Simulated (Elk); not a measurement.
# Pt (bcc type) with the speed of light scaled

```yaml
crystal:
  lattice:
    - [-1.54563, 1.54563, 1.54563]
    - [1.54563, -1.54563, 1.54563]
    - [1.54563, 1.54563, -1.54563]
  atoms:
    - { symbol: Pt, position: [0.00000, 0.00000, 0.00000] }
```

This is a prototype cell at a chosen volume, and whether it is the ground state is a separate question.

All numbers are LDA results (with spin–orbit coupling) from Elk 11.2.3 (with local patches), with a Γ-centred 17×17×17 k mesh, Fermi–Dirac smearing of 0.082 eV, R·Kmax = 7.5, lmax = 8, sphere radii Pt 2.40 bohr, no spin polarisation. Methods: all-electron APW+lo with Dirac cores.

Elk adds spin–orbit coupling in a second variation, which leaves splittings of heavy p states low (gaps of thallium halides came out 0.2 eV above those of Dirac's equation). Elk's basis wasn't converged run by run.

The speed of light is multiplied by the factor in the first column at a fixed cell: 100 is the non-relativistic limit, and factors under 1 make relativity stronger than in nature. Core levels are depths below the Fermi level (valence top where gapped); d and s states are counted within 12 eV under the Fermi level.

```json
{"c/c0": "0.85", "N(EF), interpolated DOS (states/eV/atom)": "1.02", "Pt 5s (eV)": "111.2", "Pt 4p splitting (eV)": "141.23", "centre of filled d (eV)": "-3.23", "filled s in the sphere (e)": "0.56", "sphere electrons − Z, Pt": "-1.827"}
{"c/c0": "1", "N(EF), interpolated DOS (states/eV/atom)": "0.99", "Pt 5s (eV)": "98.5", "Pt 4p splitting (eV)": "90.68", "centre of filled d (eV)": "-3.15", "filled s in the sphere (e)": "0.45", "sphere electrons − Z, Pt": "-1.799"}
{"c/c0": "1.15", "N(EF), interpolated DOS (states/eV/atom)": "0.96", "Pt 5s (eV)": "91.8", "Pt 4p splitting (eV)": "64.03", "centre of filled d (eV)": "-3.12", "filled s in the sphere (e)": "?", "sphere electrons − Z, Pt": "?"}
{"c/c0": "100", "N(EF), interpolated DOS (states/eV/atom)": "0.94", "Pt 5s (eV)": "75.4", "Pt 4p splitting (eV)": "0.01", "centre of filled d (eV)": "-3.11", "filled s in the sphere (e)": "0.29", "sphere electrons − Z, Pt": "-1.684"}
```

Problem. What belongs in the row "1.15", column "sphere electrons − Z, Pt"?

Solution. -1.774.

Problem. Give the missing entry: row "1.15", column "filled s in the sphere (e)".

Solution. 0.40.

Cost: 4 timed runs behind this needed 2.4 to 2.5 min of wall time each, on one thread of Arm Neoverse V2. Launch command: `OMP_NUM_THREADS=1 elk`. The hosts were shared with other jobs, which can slow a run.
